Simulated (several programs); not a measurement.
## What each method gives for CdHgS2 (ordering on zincblende)

An ordered 4-atom cell of CdHgS2 on the zincblende lattice (R3m), relaxed with r2SCAN in the unnamed code, was computed with several methods. Space group R3m (No. 160), trigonal; a = 4.179 Å, c = 20.408 Å in the conventional setting, 25.72 Å³ an atom. Cd is surrounded by 4 S at 2.55 Å; Hg is surrounded by 4 S at 2.57 Å; S is surrounded by 3 Cd at 2.55 Å and 1 Hg at 2.57 Å; S is surrounded by 1 Cd at 2.55 Å and 3 Hg at 2.57 Å. Note: simulated data, non-magnetic, for a generated structure that need not be the stable one.

```cif
data_structure
_symmetry_space_group_name_H-M 'P 1'
_symmetry_Int_Tables_number 1
_cell_length_a 7.2177
_cell_length_b 7.2177
_cell_length_c 7.2177
_cell_angle_alpha 33.652
_cell_angle_beta 33.652
_cell_angle_gamma 33.652
_cell_volume 102.86
loop_
_atom_site_label
_atom_site_type_symbol
_atom_site_fract_x
_atom_site_fract_y
_atom_site_fract_z
_atom_site_occupancy
Cd1 Cd 0.00065 0.00065 0.00065 1
Hg1 Hg 0.49969 0.49969 0.49969 1
S1 S 0.37392 0.37392 0.37392 1
S2 S 0.87574 0.87574 0.87574 1
```

Gaps and times are for a single point on this cell; volume and bulk modulus come from each method's own relaxation or energy curve at fixed shape, which is too stiff where a cell has free coordinates or axes. Times are rough, from shared hosts (Arm Neoverse V1; Arm Neoverse V2; NVIDIA H100 80GB HBM3), and each method has its own mesh and cell size. A dagger marks a closed or tiny gap in a crystal that DFT finds insulating: a failure of the method or a wrong SCF state. A double dagger marks a value from a curve with shape and coordinates held. PM6 (MOPAC), PM7 (MOPAC), GFN1-xTB (tblite), GFN2-xTB (tblite) treat a cluster of cells at its zone centre, which samples few k points: where these miss a band edge, the gap comes out too large for that reason alone. Gaps from k meshes are read at a limited set of points (mesh, symmetry points, PBE's band edges), so each method's own least gap may be somewhat smaller. Force fields have no electrons; where one was fitted to this phase, its volume and modulus reflect the fit. xTB and the PM methods were fitted mostly to molecules, and can miss a solid's gap by electronvolts. Minimal bases can be far off for gaps. Times of the plane-wave rungs are withheld (a dash), since they come from other jobs, hosts and meshes; the meshes of hybrids and Hartree-Fock don't converge their gaps to the digits shown. G0W0 is at finite bands, cutoff and mesh. d marks a direct gap, i an indirect one (no mark: not told apart), a dash a value that wasn't computed or didn't pass its checks.

```json
{"method": "CdTeZnSeHgS0.sw (LAMMPS)", "kind": "force field", "gap (eV)": "–", "own volume (Å³/atom)": "24.98", "bulk modulus (GPa)": "65‡", "atoms computed": "4", "processor time": "–"}
{"method": "light PBE (260 eV, its own mesh)", "kind": "light plane-wave", "gap (eV)": "0.20 d", "own volume (Å³/atom)": "–", "bulk modulus (GPa)": "–", "atoms computed": "4", "processor time": "2.6 s"}
{"method": "GFN1-xTB (tblite)", "kind": "tight binding", "gap (eV)": "0.00†", "own volume (Å³/atom)": "25.53‡", "bulk modulus (GPa)": "48‡", "atoms computed": "cluster", "processor time": "–"}
{"method": "GFN2-xTB (tblite)", "kind": "tight binding", "gap (eV)": "0.00†", "own volume (Å³/atom)": "–", "bulk modulus (GPa)": "–", "atoms computed": "cluster", "processor time": "–"}
{"method": "PBE/single zeta (GPAW)", "kind": "small basis", "gap (eV)": "0.18 d", "own volume (Å³/atom)": "–", "bulk modulus (GPa)": "–", "atoms computed": "4", "processor time": "–"}
{"method": "PBE", "kind": "semilocal", "gap (eV)": "0.18 d", "own volume (Å³/atom)": "26.44", "bulk modulus (GPa)": "52‡", "atoms computed": "4", "processor time": "–"}
{"method": "PBE/SZV (CP2K)", "kind": "small basis", "gap (eV)": "0.00†", "own volume (Å³/atom)": "25.95‡", "bulk modulus (GPa)": "73‡", "atoms computed": "4", "processor time": "–"}
{"method": "PM7 (MOPAC)", "kind": "semi-empirical", "gap (eV)": "5.74", "own volume (Å³/atom)": "24.28‡", "bulk modulus (GPa)": "104‡", "atoms computed": "cluster", "processor time": "–"}
{"method": "G0W0@r2SCAN (180 eV screening cutoff)", "kind": "many-body", "gap (eV)": "0.84", "own volume (Å³/atom)": "–", "bulk modulus (GPa)": "–", "atoms computed": "4", "processor time": "–"}
{"method": "PM6 (MOPAC)", "kind": "semi-empirical", "gap (eV)": "2.56", "own volume (Å³/atom)": "–", "bulk modulus (GPa)": "–", "atoms computed": "cluster", "processor time": "–"}
{"method": "PBE/DZVP (CP2K)", "kind": "small basis", "gap (eV)": "0.17 d", "own volume (Å³/atom)": "26.88‡", "bulk modulus (GPa)": "51‡", "atoms computed": "4", "processor time": "–"}
{"method": "r2SCAN", "kind": "semilocal", "gap (eV)": "0.51 d", "own volume (Å³/atom)": "25.72", "bulk modulus (GPa)": "60‡", "atoms computed": "4", "processor time": "–"}
{"method": "G0W0@PBE (260 eV screening cutoff)", "kind": "many-body", "gap (eV)": "0.62", "own volume (Å³/atom)": "–", "bulk modulus (GPa)": "–", "atoms computed": "4", "processor time": "–"}
{"method": "PBE+SOC", "kind": "semilocal", "gap (eV)": "0.16 d", "own volume (Å³/atom)": "–", "bulk modulus (GPa)": "–", "atoms computed": "4", "processor time": "–"}
```

Against r2SCAN (0.51 eV) and with closed or daggered gaps left aside, the nearest gap at the points sampled is that of G0W0@PBE (260 eV screening cutoff) (+0.11 eV) and the farthest that of PM7 (MOPAC) (+5.23 eV). r2SCAN is only a yardstick of convenience: semilocal gaps usually lie below measured ones, which GLLB-SC and hybrids aim to mend.

Volumes against r2SCAN's: CdTeZnSeHgS0.sw (LAMMPS) -2.8 %, PBE +2.8 %.

Runs without a result: GLLB-SC (GPAW) (single point).

Only the rows marked +SOC include spin-orbit coupling.
